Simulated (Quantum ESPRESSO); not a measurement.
GdO in Quantum ESPRESSO: the effect of Hubbard term

The system is GdO.

```
Gd O
1.0
     3.11330    0.00000    0.00000
    -1.55665    2.69620    3.03843
     1.55665   -2.69620    3.03843
Gd O
2 2
Direct
  0.00000 0.00000 0.00000
  0.00000 0.50000 0.50000
  0.66667 0.41667 0.08333
  0.66667 0.91667 0.58333
```

The cell comes from a database or a generator and needn't be the stable form of this composition.

Alike in all runs:

```yaml
Program: Quantum ESPRESSO 7.5
Task: single point
Functional: PBEsol
Potentials_or_basis: SSSP 1.3 efficiency PBE
Cutoff: 748 eV
Density_cutoff: 5987 eV
k_mesh: 5 × 5 × 5
Occupations: gaussian, width 0.05 eV
Spin: collinear spin, antiferromagnetic start
Starting_moments: "[7.0, 0.0, -7.0, -0.0] μB"
Hubbard_projectors: atomic
Double: 5
Start_of_the_occupations: atomic
Moments_locked: none
Magnetic_state_asked_for: afm_doubled
Formal_shell_electrons: 1 f7, 3 f7
```

| Hubbard term | gap on the mesh (eV) | pressure (GPa) |
| --- | --- | --- |
| Gd f U = 2 eV | ? | ? |
| Gd f U = 3 eV | 0.25 | 27.5 |
| Gd f U = 4 eV | 0.27 | 28.0 |
| Gd f U = 5 eV | 0.26 | 28.4 |
| Gd f U = 6 eV | 0.25 | 29.3 |
| Gd f U = 8 eV | 0.23 | 30.3 |

Q: What does the run with Hubbard term Gd f U = 2 eV give?

A: gap on the mesh 0.22 eV; pressure 26.2 GPa.

Worked out: A parabola through the other rows of the gap on the mesh, of slope 0.014 eV per eV there, extrapolates to 0.24 eV, against the run's 0.22. A parabola through the other rows of the pressure, of slope 0.514 GPa per eV there, extrapolates to 26.9 GPa, against the run's 26.2.

Caveats: all runs use coarse meshes; the potentials were made for another functional, which shifts forces and pressure; spin-orbit coupling is left out, which moves the levels of the heavy elements; an odd mesh through Γ misses points on the zone boundary, where band edges often lie; the pressure on the cell as given is tens of GPa (some runs).

A gap of «none» marks a metal or a gap under the smearing width.

Cost: 6 timed runs behind this (PBEsol+U single point; inputs of 4 atoms) took 1.7 to 3.6 min of wall time each (median 2 min), on 2 MPI ranks of Arm Neoverse V2. Launch command of the longest: `OMP_NUM_THREADS=1 mpirun -n 2 pw.x -nk 2 -in pw.in > pw.out`. The hosts were shared with other jobs, which can slow a run.
